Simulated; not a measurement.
Space group R-3:H (No. 148). a = 6.575 Å, b = 6.575 Å, c = 23.444 Å, α = 90.00°, β = 90.00°, γ = 120.00°
| atom | site | symmetry | x | y | z |
| --- | --- | --- | --- | --- | --- |
| B | 6c | 3. | 0.0000 | 0.0000 | 0.2506 |
| Cl | 18f | 1 | 0.3989 | 0.3293 | 0.0827 |

Equation of state of this BCl3 structure (not necessarily the ground state), with shape and atoms relaxed at each volume where symmetry leaves them free. The calculation used DFT PBE, scalar-relativistic, plane waves, PAW.

Plane waves to 420 eV, a k mesh through Γ of 6×6×6 on the computed 8-atom cell and Gaussian smearing (0.02 eV); no spin polarisation.

```json
{"V (Å³/atom)": "32.181", "E − E(largest V) (meV/atom)": "2.01", "P (GPa)": "0.21", "gap on mesh (eV)": "4.60"}
{"V (Å³/atom)": "33.278", "E − E(largest V) (meV/atom)": "0.80", "P (GPa)": "0.14", "gap on mesh (eV)": "4.62"}
{"V (Å³/atom)": "34.375", "E − E(largest V) (meV/atom)": "0.06", "P (GPa)": "0.09", "gap on mesh (eV)": "4.64"}
{"V (Å³/atom)": "35.472", "E − E(largest V) (meV/atom)": "-0.40", "P (GPa)": "0.05", "gap on mesh (eV)": "4.67"}
{"V (Å³/atom)": "36.569", "E − E(largest V) (meV/atom)": "-0.59", "P (GPa)": "0.02", "gap on mesh (eV)": "4.69"}
{"V (Å³/atom)": "37.666", "E − E(largest V) (meV/atom)": "-0.58", "P (GPa)": "-0.01", "gap on mesh (eV)": "4.71"}
{"V (Å³/atom)": "38.763", "E − E(largest V) (meV/atom)": "-0.40", "P (GPa)": "-0.04", "gap on mesh (eV)": "4.73"}
{"V (Å³/atom)": "40.226", "E − E(largest V) (meV/atom)": "0.00", "P (GPa)": "-0.04", "gap on mesh (eV)": "4.75"}
```

Q: Fit a third-order Birch–Murnaghan equation, E = E0 + (9V0B0/16)·[(x − 1)³B0' + (x − 1)²(6 − 4x)] with x = (V0/V)^(2/3), to E(V).

A: V0 = 37.02 Å³/atom, B0 = 1 GPa, B0' = 7.7.

The cell holds layers, chains or molecules and no dispersion correction was added, so their binding is poorly described.

The cell was found from a structure generator's guess, not taken from experiment.

Time and hardware: of two of the runs behind this (PBE cell relaxation; inputs of 8 atoms), the shorter needed 29 s of wall time and the longer 39 s, on one thread of Intel Xeon Platinum 8375C (Ice Lake). Launch command: `dft run input.yaml --threads 1 --pin off --max-ram 2560MiB --backend cpu --events-out ev --progress --plain --runs-dir out`. The hosts were shared, and the program was a development build.
